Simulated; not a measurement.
Input

```yaml
crystal:
  lattice:
    - [12.0, 0.0, 0.0]
    - [0.0, 12.3, 0.0]
    - [0.0, 0.0, 12.6]
  atoms:
    - { symbol: Br, position: [0.5, 0.5, 0.4087301587] }
    - { symbol: Br, position: [0.5, 0.5, 0.5912698413] }
hamiltonian:
  xc: revpbe
  pseudopotentials:
    kind: paw
    paw:
      Br: "pseudopotentials/Br.paw"
basis:
  ecutwfc: 420
  fft_grid_basis: typed
kpoints:
  mp_grid: { grid: [1, 1, 1], shift: [0, 0, 0] }
magnetization:
  spin_polarized: false
scf:
  occupations: { method: fermi_dirac, width: 0.01 }
relax:
  max_steps: 60
  f_tol: 0.01
```

and its output:

```
Engine: dft, x86_64-unknown-linux-gnu
Pseudopotentials: kind: paw
Pseudopotential: Br, paw, valence charge 7, recommended cutoff 420 eV (normal) 
Functional definition: revPBE
  parameter kappa = 1.245
  parameter beta = 0.06672455060314922
  exchange = pbe_x(kappa = kappa, mu = beta*pi^2/3)
  correlation = pbe_c(beta = beta)
Crystal: 2 atoms, lattice volume = 1859.760 Å³
Basis set: ecut = 420 eV, 36331 PW (Γ), exchange–correlation on 162×180×180 points (8 copies of the dense FFT grid, shifted against one another)
Bands: 11, of which v1, the nominal top of the filled ones, is band 7 counted from 1 (6 counted from 0)
Symmetry: 8 space group operations
Space group: Pmmm (ITA 47), of the structure as read, at distance tolerance 1.2e-4 Å
k-points: 1
Non-local potential: Br, projectors of the file, l = 0: 2, l = 1: 2, l = 2: 2
PAW form: soft (Blöchl's): semilocal exchange-correlation on the pseudo side does not see the compensation charge
PAW frozen core: Br, regenerated for the run's functional, and the local potential with it (the file was generated under x = pbe(κ = 0.804, μ = 0.2195149727645171), c = pbe(β = 0.06672455060314922))
PAW one-centre angular grid: Br, 110 points (default); XC on 64 Gauss nodes
Initial density: superposition of atomic densities (neutral atoms: chi_scale 0, normalization atom), corrected by the library's trained network
Initial wavefunctions: pseudopotential atomic-orbital guess
Functional: x = revpbe(κ = 1.245, μ = 0.2195149727645171), c = pbe(β = 0.06672455060314922)
SCF iter   1: F=—  HF=-5575.362033 eV  |F-HF|=—  |Δ(HF+E_count)|=         —  Δρ=2.96e-4  dr2=6.71e-4  ethr=1.77e-3  ⟨swp⟩=9.0  Hψ=92  notcnv=0
SCF iter   2: F=—  HF=-5575.363323 eV  |F-HF|=—  |Δ(HF+E_count)|=   1.29e-3  Δρ=1.50e-4  dr2=1.60e-4  ethr=4.79e-6  ⟨swp⟩=6.0  Hψ=40  notcnv=0
SCF iter   3: F=—  HF=-5575.363942 eV  |F-HF|=—  |Δ(HF+E_count)|=   6.19e-4  Δρ=2.76e-5  dr2=1.60e-5  ethr=1.15e-6  ⟨swp⟩=7.0  Hψ=33  notcnv=0
iter 4 did not close the SCF: its close was put off for the readings that it lacked (scf_convergence_deferred on its scf_iter line)
SCF iter   4: F=-5575.363951 eV  HF=-5575.363951 eV  |F-HF|=2.09e-7  |Δ(HF+E_count)|=   9.02e-6  Δρ=6.75e-6  dr2=7.97e-7  ethr=1.14e-7  ⟨swp⟩=6.0  Hψ=26  notcnv=0
iter 5 did not close the SCF: its close was put off for the readings that it lacked (scf_convergence_deferred on its scf_iter line)
SCF iter   5: F=-5575.363954 eV  HF=-5575.363954 eV  |F-HF|=4.05e-8  |Δ(HF+E_count)|=   3.16e-6  Δρ=2.76e-6  dr2=9.65e-8  ethr=5.69e-9  ⟨swp⟩=2.0  Hψ=24  notcnv=0
SCF iter   6: F=-5575.363954 eV  HF=-5575.363954 eV  |F-HF|=9.67e-9  |Δ(HF+E_count)|=   5.15e-8  Δρ=5.55e-7  dr2=3.89e-9  ethr=6.89e-10  ⟨swp⟩=3.0  Hψ=40  notcnv=0
SCF 1 converged in 6 iterations: F = -5575.363954 eV  dr2 = 3.89e-9
relax step   1: F+E_penalty+E_count = -5575.36395432 eV  Δ(F+E_penalty+E_count) = +0.000e0 eV  max|allowed force component| = 2.061e-1 eV/Å  Δτ_max = 0.0000 Å  (6 SCF iters, dr2 threshold 2.50e-6 eV, accepted)
Initial density: handed on by an earlier stage of this run
Initial wavefunctions: those handed on with the density
iter 1 solved again at ethr=2.02e-6 eV; its pass at ethr=3.10e-3 eV (dr2=2.83e-4 eV) is discarded
SCF iter   1: F=—  HF=-5575.365514 eV  |F-HF|=—  |Δ(HF+E_count)|=         —  Δρ=1.67e-4  dr2=2.87e-4  ethr=2.02e-6  ⟨swp⟩=4.0  Hψ=68  notcnv=0
SCF iter   2: F=—  HF=-5575.365404 eV  |F-HF|=—  |Δ(HF+E_count)|=   1.10e-4  Δρ=6.84e-5  dr2=4.09e-5  ethr=2.02e-6  ⟨swp⟩=2.0  Hψ=16  notcnv=0
SCF iter   3: F=—  HF=-5575.365396 eV  |F-HF|=—  |Δ(HF+E_count)|=   7.71e-6  Δρ=2.58e-5  dr2=5.32e-6  ethr=2.92e-7  ⟨swp⟩=3.0  Hψ=19  notcnv=0
SCF iter   4: F=-5575.365395 eV  HF=-5575.365395 eV  |F-HF|=3.59e-8  |Δ(HF+E_count)|=   5.29e-7  Δρ=2.38e-6  dr2=4.29e-8  ethr=1.90e-8  ⟨swp⟩=5.0  Hψ=38  notcnv=0
SCF 2 converged in 4 iterations: F = -5575.365395 eV  dr2 = 4.29e-8
relax step   2: F+E_penalty+E_count = -5575.36539543 eV  Δ(F+E_penalty+E_count) = -1.441e-3 eV  max|allowed force component| = 1.818e-2 eV/Å  Δτ_max = 0.0078 Å  (4 SCF iters, dr2 threshold 2.66e-6 eV, accepted)
SCF iter   1: F=—  HF=-5575.365436 eV  |F-HF|=—  |Δ(HF+E_count)|=         —  Δρ=1.36e-5  dr2=2.00e-6  ethr=1.42e-7  ⟨swp⟩=3.0  Hψ=36  notcnv=0
SCF iter   2: F=—  HF=-5575.365407 eV  |F-HF|=—  |Δ(HF+E_count)|=   2.85e-5  Δρ=5.39e-6  dr2=2.73e-7  ethr=1.43e-8  ⟨swp⟩=2.0  Hψ=26  notcnv=0
SCF iter   3: F=-5575.365407 eV  HF=-5575.365407 eV  |F-HF|=1.51e-8  |Δ(HF+E_count)|=   9.01e-8  Δρ=2.04e-6  dr2=3.29e-8  ethr=7.14e-10  ⟨swp⟩=5.0  Hψ=39  notcnv=0
SCF 3 converged in 3 iterations: F = -5575.365407 eV  dr2 = 3.29e-8
relax step   3: F+E_penalty+E_count = -5575.36540704 eV  Δ(F+E_penalty+E_count) = -1.160e-5 eV  max|allowed force component| = 4.518e-5 eV/Å  Δτ_max = 0.0006 Å  (3 SCF iters, accepted)
SCF converged after 3 iterations
Free energy (F): -5575.365407 eV
Harris-Foulkes:  -5575.365407 eV  (|F-HF|=1.51e-8)
Internal energy: -5575.365407 eV  (E = F + TS)
E sigma→0 (E₀):  -5575.365407 eV
Fermi energy:    -5.415468 eV
--- Per-component energies (eV) ---
  E_band       = -161.838053
  E_kinetic    = 262.972669
  E_local      = -1526.853612  (includes V_loc(G=0)·N_el)
  E_nonlocal   = 139.331903
  E_hartree    = 594.224916
  E_xc         = -526.682155
  E_vxc        = -202.428752  (∫ρ·V_xc dr)
  E_paw        = -4501.780215  (= ΣΔE_a)
  E_vpaw       = -23.309653  (= ΣTr[D̂ρ^β])
  E_aug_tail   = -0.000000  (compensation charges beyond the density's cutoff)
  E_ewald      = -16.493621
  E_core_change = -0.085292  (= ΣΔE_core)
  E_smearing   = -0.000000  (= −TS)
  E_closure    = 0.000000  (closes the sum)
  Σ components = -5575.365407   (vs F -5575.365407, Δ=0.00e0)
--- Forces (eV/Å), atoms counted from 1 ---
  atom   1  Br     0.00000000     0.00000000     0.00004518
  atom   2  Br     0.00000000    -0.00000000    -0.00004518
  max |Σ_I F_I| component: 9.93e-24 eV/Å
--- Relaxed structure (3 steps of the walk, 3 accepted, 0 SCFs on fresh bases) ---
  F+E_penalty+E_count = -5575.36540704 eV   max|allowed force component| = 4.518e-5 eV/Å
  atoms:
    - { symbol: Br, position: [0.5, 0.49999999999999994, 0.4081651886489113] }
    - { symbol: Br, position: [0.5, 0.49999999999999994, 0.5918348113510888] }
```

Run time: the revPBE relaxation behind this (2 atoms in its input) took 6.2 s (wall time) on 2 threads (processor not recorded). The program was a development build.
